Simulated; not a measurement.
# LaN single point

The input, for the program (plane waves, PAW):

```yaml
crystal:
  lattice:
    - [0.0, 2.648374, 2.648374]
    - [2.648374, 0.0, 2.648374]
    - [2.648374, 2.648374, 0.0]
  atoms:
    - { symbol: "N", position: [0.5, 0.5, 0.5] }
    - { symbol: La, position: [0.0, 0.0, 0.0] }
  symmetry: { tolerance: 0.0003 }
kpoints:
  mp_grid: { grid: [11, 11, 11], shift: [0, 0, 0] }
  band_path:
    path:
      - [0.0, 0.0, 0.0]
      - [0.5, 0.0, 0.5]
      - [0.625, 0.25, 0.625]
      - [0.375, 0.375, 0.75]
      - [0.0, 0.0, 0.0]
      - [0.5, 0.5, 0.5]
      - [0.5, 0.25, 0.75]
      - [0.5, 0.0, 0.5]
    npoints: 8
magnetization:
  spin_polarized: false
scf:
  occupations: { method: methfessel_paxton, width: 0.2203 }
  lower_state_search: "off"
  max_iter: 200
hamiltonian:
  pseudopotentials: { kind: paw }
  xc: pbe
basis:
  ecutwfc: 420
  fft_grid_basis: typed
output:
  forces: true
  stress: true
  eigenvalues: true
  bader: true
  populations: true
  elf: true
  write_potential: true
  volumetric_format: npy
  dos:
    e_range: [-12, 8]
    de: 0.05
    projected: { site_lists: { La: [La], "N": ["N"] } }
checkpoint:
  read: saved_state
```

The saved state is an earlier solution for the same cell, perhaps on another mesh. 

Parts of the output:

```
La: projections on atomic orbitals take those of the free atom [Kr 4d10] 4f0 5s2 5p6 5d1 6s2, of charge +0.00 (hamiltonian.pseudopotentials.projection_atoms); the dataset's partial waves leave at most 1.9e-5 of an orbital's norm unspanned inside its sphere
Pseudopotentials: kind: paw
Pseudopotential: N, paw, valence charge 5, recommended cutoff 420 eV (normal), N.paw
Pseudopotential: La, paw, valence charge 11, recommended cutoff 420 eV (normal), La.paw
Functional definition: PBE
  exchange = pbe_x(kappa = kappa, mu = beta*pi^2/3)
  correlation = pbe_c(beta = beta)
Crystal: 2 atoms, lattice volume = 37.151 Å³
Basis set: ecut = 420 eV, 725 PW (Γ), exchange–correlation on 54×54×54 points (8 copies of the dense FFT grid, shifted against one another)
Bands: 12, of which v1, the nominal top of the filled ones, is band 8 counted from 1 (7 counted from 0)
Symmetry: 48 space group operations
Space group: Fm-3m (ITA 225), of the structure as read, at distance tolerance 1.0e-3 Å
k-points: 56 of 1331
Initial density: read from a saved state, or passed on in memory by an earlier SCF of this step, an earlier step, the calling program or the single point that the run made first
Functional: x = pbe(κ = 0.804, μ = 0.2195), c = pbe(β = 0.0667)
Free energy (F): -6636.6485 eV
Harris-Foulkes:  -6636.6485 eV  (|F-HF|=8.12e-9)
Internal energy: -6636.6513 eV  (E = F + TS)
E sigma→0 (E₀):  -6636.6492 eV
Entropy (-TS):   0.0027 eV (1.355 meV/atom)
Fermi energy:    11.7041 eV
Step filling:    the computed levels leave a gap of 0.0015 eV = 0.0 smearing widths at the electron count; against every level under it full and every level over it empty, smearing changes F+E_penalty+E_count by +0.384 meV and its σ→0 estimate by -0.293 meV
--- Per-component energies (eV) ---
  E_band       = 5.0935
  E_kinetic    = 320.9755
  E_local      = -415.4657  (includes V_loc(G=0)·N_el)
  E_nonlocal   = 141.6959
  E_hartree    = 132.5908
  E_xc         = -200.1039
  E_vxc        = -224.7596  (∫ρ·V_xc dr)
  E_paw        = -5543.5090  (= ΣΔE_a)
  E_vpaw       = -82.5345  (= ΣTr[D̂ρ^β])
  E_aug_tail   = 0.0000  (compensation charges beyond the density's cutoff)
  E_ewald      = -1072.8348
  E_smearing   = 0.0027  (= −TS)
--- Stress (GPa, compression-positive) ---
        0.9372       0.0000       0.0000
        0.0000       0.9372       0.0000
        0.0000       0.0000       0.9372
  P = ⅓ Tr σ = 0.9372 GPa (9.372 kbar)
--- Bader charges: 2 sites ---
  site symbol  charge [e]  shift [e]
     0      N     -1.7265     0.0000
     1     La      1.7265     0.0000
```

Origin: a known structure type with other elements, at an estimated volume, so it need not be a known compound. Caveats: wide smearing; f levels without a U or exact exchange are poorly placed.

Run time: the run behind this (2 atoms in its input) took 6.4 s (wall time) on one thread (processor not recorded). The program was a development build.
